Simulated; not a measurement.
**Strain and the gap of SnTe (GeS-type puckered monolayer)**

A free-standing GeS-type puckered monolayer of SnTe, relaxed with r2SCAN in a PAW code. The sheet's in-plane cell has a = 4.723 Å, b = 4.494 Å (γ = 90.0°), and its outermost atoms lie 3.00 Å apart along the normal. Around Sn lie 5 Te at 2.90–3.50 Å; around Te lie 5 Sn at 2.90–3.50 Å.

The axes x, y and z are those of this cell:
```xyz
4
Lattice="4.7228 0.0000 0.0000 0.0000 4.4944 0.0000 0.0000 0.0000 29.4168" Properties=species:S:1:pos:R:3 pbc="T T F"
Sn    0.3946    0.0000   10.8878
Te    2.4391    2.2472   10.9982
Sn    2.7560    2.2472    8.1122
Te    0.0777    0.0000    8.0018
```
The sheet repeats along a and b alone.

Unstrained: With PBE the valence top lies at Γ–X (0.80 of the way from Γ) and the conduction bottom at Γ–Y (0.82 of the way from Γ), 0.866 eV higher; the smallest vertical gap, at Γ–X (0.80 of the way from Γ), is 0.904 eV. The lowest empty level at Γ–X (0.80 of the way from Γ) lies only 38 meV higher, so the place of the conduction bottom isn't settled. r2SCAN gives an indirect gap of 1.042 eV, from Γ–X (0.80 of the way from Γ) to Γ–Y (0.82 of the way from Γ); the least direct gap is 1.065 eV at Γ–X (0.80 of the way from Γ). The lowest empty level at Γ–X (0.80 of the way from Γ) lies only 24 meV higher, so the place of the conduction bottom isn't settled. Meshes: PBE 6×6×1, r2SCAN 6×6×1. Strains are changes of length per length, and xy shears are angles. After each strain the atoms were relaxed again with r2SCAN within the symmetry that the strain leaves, so tilts or polar shifts that break it weren't tested; points keep the names that they have in the unstrained zone. (Calculated; spin-unpolarised; the phase may be known or hypothetical.)

Changes of the least gap in eV (an overlap counts as a negative gap):
```
                                     strain  area change (%)  space group     PBE  r2SCAN  energy rise, r2SCAN (meV/atom)
                    uniaxial -0.5 % along y             -0.5            –  -0.057  -0.062                             0.2
                    in-plane biaxial +3.0 %             +6.1            –  +0.222  +0.221                            11.4
                    uniaxial -1.5 % along x             -1.5            –  -0.044  -0.052                             0.7
xy shear, engineering strain (angle) +2.5 %              0.0            –  -0.002  -0.007                             2.0
```

Uniaxial -0.5 % along y, other directions held. r2SCAN: the gap goes from 1.042 to 0.980 eV (-0.062 eV). Stress change with r2SCAN, compression positive: xx +0.10, yy +0.21 N/m.

In-plane biaxial +3.0 %. r2SCAN: the gap goes from 1.042 to 1.263 eV (+0.221 eV); the edges go from Γ–X (0.80) → Γ–Y (0.82) to Γ–X (0.77) → Γ–X (0.79). Stress change with r2SCAN, compression positive: xx -0.74, yy -1.37 N/m.

Uniaxial -1.5 % along x, other directions held. r2SCAN: the gap goes from 1.042 to 0.990 eV (-0.052 eV); the edges go from Γ–X (0.80) → Γ–Y (0.82) to Γ–X (0.80) → Γ–Y (0.83). Stress change with r2SCAN, compression positive: xx +0.31, yy +0.26 N/m.

Xy shear, engineering strain (angle) +2.5 %. r2SCAN: the gap goes from 1.042 to 1.035 eV (-0.007 eV); the edges go from Γ–X (0.80) → Γ–Y (0.82) to (0.398, -0.005, 0) → (0.003, 0.410, 0). Stress change with r2SCAN, compression positive: xx +0.06, yy +0.08, xy -0.50 N/m.

No spin-orbit coupling is included; it can move band edges with weight on the heavy atoms by tenths of an eV.

Where an edge lies off the special points, it is a point of the mesh or the k point where a search put PBE's edge or least direct gap, reused for the other functionals, whose own edges may lie a little apart.

Coordinates of k points refer to the reciprocal vectors of the primitive cell of the runs.

For some runs the program warns that the potential is rough where the density is thin, which bears on empty states near the vacuum.

Wall-clock times with 4 atoms in the input: PBE single point (5 runs), 11 to 13 s each; r2SCAN single point (5 runs), 28 to 39 s each. They ran on 4 threads of Arm Neoverse V2. Launch command: `dft run input.yaml --threads 4 --pin off --max-ram 5529MiB --backend cpu --events-out ev --progress --plain --runs-dir out`. This isn't a like-for-like benchmark. The hosts were shared, so the times are rough. The program was a development build.
